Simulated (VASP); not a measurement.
Here is a VASP 6.6.1 calculation.

File INCAR:

```
SYSTEM = SiC
PREC = Accurate
ENCUT = 520
EDIFF = 1E-6
ISMEAR = 0
SIGMA = 0.05
LREAL = .FALSE.
LASPH = .TRUE.
NELM = 80
ALGO = Normal
ISIF = 2
LWAVE = .FALSE.
LCHARG = .TRUE.
GGA = PE
LELF = .TRUE.
LVHAR = .TRUE.
NBANDS = 11
```

File KPOINTS:

```
regular mesh
0
G
  20 20 20
  0 0 0
```

File POSCAR:

```
SiC
1.0
    0.0000000000      1.9140014107      1.9140014107
    1.9140014107      0.0000000000      1.9140014107
    1.9140014107      1.9140014107      0.0000000000
C Si
1 1
Direct
    0.0000000000      0.0000000000      0.0000000000
    0.5000000000      0.5000000000      0.5000000000
```

Potentials or basis: VASP PAW PBE potentials, release 64 (C, Si).

Command:

```bash
$ cat potpaw_PBE.64/C/POTCAR potpaw_PBE.64/Si/POTCAR > POTCAR
$ mpirun -np 1 vasp_std > vasp.out
```

Problem. What does it give for the pressure?

Solution. 62.8 GPa.

Problem. Estimate the band gap on the k mesh.

Solution. 0.25 eV, indirect (least direct gap 5.28 eV).

Caveat: the pressure on the cell as given is tens of GPa. A k mesh can miss the band edges.

Cost: the PBE single point behind this (2 atoms in its input) needed 14 s on one MPI rank of Intel Xeon 6975P-C (Granite Rapids). The host was shared with other jobs, which can slow a run.
